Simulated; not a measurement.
# LaTe (rocksalt): exact exchange against the cheap answer

An exercise on one series of results from a longer session: the logs are not shown, and one member is left open.

Program: an electronic-structure code. Level of theory: DFT at several levels, plane waves, PAW. These are calculated values, not measurements.

1 further run of the same task is left out (set aside as unsound or not needed).

### The starting structure

The structure is cubic, space group Fm-3m (No. 225). The conventional cell has a = 6.422 Å, b = 6.422 Å, c = 6.422 Å, α = 90.00°, β = 90.00°, γ = 90.00°. La (site symmetry m-3m) has 6 Te at 3.21 Å as nearest neighbours. Te (site symmetry m-3m) is surrounded by 6 La at 3.21 Å.

As a file:

```
CELL_PARAMETERS angstrom
0.00000 3.21100 3.21100
3.21100 0.00000 3.21100
3.21100 3.21100 0.00000
ATOMIC_POSITIONS crystal
La 0.50000 0.50000 0.50000
Te 0.00000 0.00000 0.00000
```

An earlier run on this cell at PBE gave 1.73 GPa at 33.107 Å³/atom (6×6×6 mesh), no gap.

All runs below keep this geometry.

Levels to run, all on a 6×6×6 mesh: PBE; HSE06 form (screening 0.15 Å⁻¹); r²SCAN0; r²SCAN50; B3LYP. Hardware: 4 threads of Arm Neoverse N1, shared host.

Set-up of the first run:

input.yaml

```yaml
crystal:
  lattice:
    - [0.0, 3.2110005518, 3.2110005518]
    - [3.2110005518, 0.0, 3.2110005518]
    - [3.2110005518, 3.2110005518, 0.0]
  atoms:
    - { symbol: La, position: [0.5, 0.5, 0.5] }
    - { symbol: Te, position: [0.0, 0.0, 0.0] }
basis:
  ecutwfc: 420
  ecutrho_ratio: 4
kpoints:
  mp_grid: { grid: [6, 6, 6] }
hamiltonian:
  xc: pbe
scf:
  occupations: { method: gaussian, width: 0.05 }
output:
  forces: true
  stress: true
  eigenvalues: true
  populations: true
  hubbard: { sites: [{ species: La, l: f }] }
  write_density: true
  write_potential: true
  elf: true
  volumetric_format: npy
```

On the command line:

```console
dft run input.yaml --threads 4 --pin off --max-ram 6144MiB --backend cpu --events-out ev --progress --plain --runs-dir out
```

Among the steps run: PBE; HSE06 form (screening 0.15 Å⁻¹); r²SCAN0; r²SCAN50; B3LYP.

One table of the session follows, with a row left open; its other results are not shown here.

It belongs to the step «The sweep». 

| level | pressure (GPa) |
| --- | --- |
| PBE | 1.7 |
| HSE06 form (screening 0.15 Å⁻¹) | 0.8 |
| r²SCAN0 | 1.4 |
| r²SCAN50 | 0.8 |
| B3LYP | ? |

Q: Estimate the row for B3LYP from the others.

The run gave: pressure (GPa): 4.1. In the column «pressure (GPa)» it is the highest.

To keep in mind: «metal» means no gap on the mesh; bands that overlap can still move apart without opening one. Gaps are over this coarse mesh alone, and total energies of different levels can't be compared. The program warned that the SCF threshold is loose for the stress of this hybrid run. For a metal under a hybrid functional this mesh is coarse. Warnings in the runs' records: filled band counts differ across k points, stress exchange threshold loose, stress scf threshold loose.

Time and hardware: 6 timed runs behind this (inputs of 2 atoms) took 0.83 to 76 s of wall time each (median 42 s), on 4 threads of Arm Neoverse N1. Of these: PBE single point (2 runs), 0.83 to 1.2 s each; B3LYP single point, 45 s; r2SCAN0 single point, 70 s; r2SCAN50 single point, 76 s. The times give a sense of scale, and aren't a controlled comparison. The machines were shared, so the times are rough. The program was a development build.
